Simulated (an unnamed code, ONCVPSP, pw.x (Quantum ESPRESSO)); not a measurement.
## From atom to crystal: ONCV potential for vanadium

* Element: V
* Generator: ONCVPSP 4.0.1.1 (patched build)
* Type: optimised norm-conserving Vanderbilt (ONCV)
* Functional: PBE
* Relativity: scalar-relativistic
* Frozen core: [Ne] 3s2
* Valence charge: 11
* Reference configuration: 3p6 3d3 4s2
* Partial waves: 4s: rc 2.30 bohr, ncon 4, nbas 9, qcut 2.9 1/bohr, 2 projectors, debl 3 Ha; 3p: rc 1.65 bohr, ncon 4, nbas 8, qcut 8.6 1/bohr, 1 projector; 3d: rc 2.30 bohr, ncon 3, nbas 8, qcut 6.1 1/bohr, 2 projectors, debl 1.6 Ha
* Local potential: polynomial inside 1.50 bohr (lpopt 2, dvloc0 0 Ha)
* Core correction: none

Atomic tests: cutoffs needed: 23 Ha and 28 Ha (the cutoffs (Ha) at which the residual kinetic energy of the hardest occupied pseudo-wave falls to 1 and 0.1 mHa per electron); ghost test: no bound ghost flagged; GHOST(+) flagged for s at 72.7 eV; largest excitation error: +378 meV (all-electron minus pseudo) for 3p6 3d2 4s0, out of 4 test configurations.

Crystal test: fcc V in pw.x 7.5, no spin, 15³ k-points, Fermi–Dirac smearing 0.01 Ry, cutoffs 65/260 Ry. The reference is all-electron LAPW (unnamed code) with the same functional, mesh and smearing; V0 and B0 come from Birch–Murnaghan fits to the pressures at five volumes. Errors are pseudo minus all-electron; Δ is the rms difference of the E(V) curves that follow from these fits, minima aligned, over ±6 % about the mean V0. Mesh and smearing are coarse, so the numbers serve the comparison and aren't converged zero-temperature values; the lattice is a test structure that the element need not adopt.

All-electron: a0 = 3.820 Å (V0 = 13.94 Å³/atom), B0 = 173.4 GPa.

Task: How far does the potential miss the all-electron equation of state?

Result: mean pressure error (GPa): +1.81; a0 (Å): 3.834; a0 error (%): +0.36; B0 error (%): -4.3; Δ (meV/atom): 5.5.

```
V (Å³/atom)  P all-electron (GPa)  P pseudo (GPa)
     13.271                  9.40           11.13
     13.620                  4.23            6.04
     13.969                 -0.35            1.47
     14.318                 -4.40           -2.57
     14.667                 -7.98           -6.16
```

Task: At the middle volume, how do free energy and pressure move when the wave cutoff is lowered (ecutrho kept at four times it)?

Result:

```csv
cutoff (Ry),shift of F (meV/atom),shift of P (GPa)
29,+5848.8,-251.79
39,+795.7,-49.56
52,+35.5,-3.90
```

Input at the middle volume:

```
&control
  calculation='scf', prefix='x', pseudo_dir='./', outdir='./tmp', tstress=.true., disk_io='low'
/
&system
  ibrav=0, nat=1, ntyp=1, ecutwfc=65, ecutrho=260, nbnd=13,
  occupations='smearing', smearing='fd', degauss=0.01
/
&electrons
  conv_thr=1e-09, mixing_beta=0.4, electron_maxstep=70
/
ATOMIC_SPECIES
V 1.0 V.UPF
CELL_PARAMETERS angstrom
  0.00000000 1.91151821 1.91151821
  1.91151821 0.00000000 1.91151821
  1.91151821 1.91151821 0.00000000
ATOMIC_POSITIONS crystal
V 0.0000 0.0000 0.0000
K_POINTS automatic
15 15 15 0 0 0
```

```bash
pw.x < V.scf.in > V.scf.out
```

Lines of the output:

```
Message from routine setup:
     using ibrav=0 with symmetry is DISCOURAGED, use correct ibrav instead
     lattice parameter (alat)  =       5.1085  a.u.
     unit-cell volume          =      94.2675 (a.u.)^3
     number of electrons       =        11.00
     number of Kohn-Sham states=           13
     kinetic-energy cutoff     =      65.0000  Ry
     charge density cutoff     =     260.0000  Ry
     scf convergence threshold =      1.0E-09
     Exchange-correlation= PBE
     number of k points=   120  Fermi-Dirac smearing, width (Ry)=  0.0100
     iteration #  1     ecut=    65.00 Ry     beta= 0.40
     total energy              =     -93.23725789 Ry
     estimated scf accuracy    <       0.04516348 Ry
     iteration #  2     ecut=    65.00 Ry     beta= 0.40
     total energy              =     -93.24196987 Ry
     estimated scf accuracy    <       0.00247689 Ry
     iteration #  3     ecut=    65.00 Ry     beta= 0.40
     total energy              =     -93.24225288 Ry
     estimated scf accuracy    <       0.00032709 Ry
     iteration #  4     ecut=    65.00 Ry     beta= 0.40
     total energy              =     -93.24226396 Ry
     estimated scf accuracy    <       0.00000427 Ry
     iteration #  5     ecut=    65.00 Ry     beta= 0.40
     total energy              =     -93.24226427 Ry
     estimated scf accuracy    <       0.00000093 Ry
     iteration #  6     ecut=    65.00 Ry     beta= 0.40
     total energy              =     -93.24226436 Ry
     estimated scf accuracy    <       0.00000002 Ry
     iteration #  7     ecut=    65.00 Ry     beta= 0.40
     total energy              =     -93.24226437 Ry
     estimated scf accuracy    <          4.0E-09 Ry
     iteration #  8     ecut=    65.00 Ry     beta= 0.40
     the Fermi energy is    15.5871 ev
!    total energy              =     -93.24226437 Ry
     estimated scf accuracy    <          1.3E-10 Ry
     smearing contrib. (-TS)   =      -0.00795636 Ry
     The total energy is F=E-TS. E is the sum of the following terms:
     one-electron contribution =     -19.35051895 Ry
     hartree contribution      =      15.54519855 Ry
     xc contribution           =     -12.63904494 Ry
     ewald contribution        =     -76.78994267 Ry
     convergence has been achieved in   8 iterations
          total   stress  (Ry/bohr**3)                   (kbar)     P=       14.72
```

The run at the middle volume (120 k-points, 8 iterations) took about 12 s on one core of a shared host (Intel(R) Xeon(R) Platinum 8488C, 96 threads, 744 GiB, load 21).
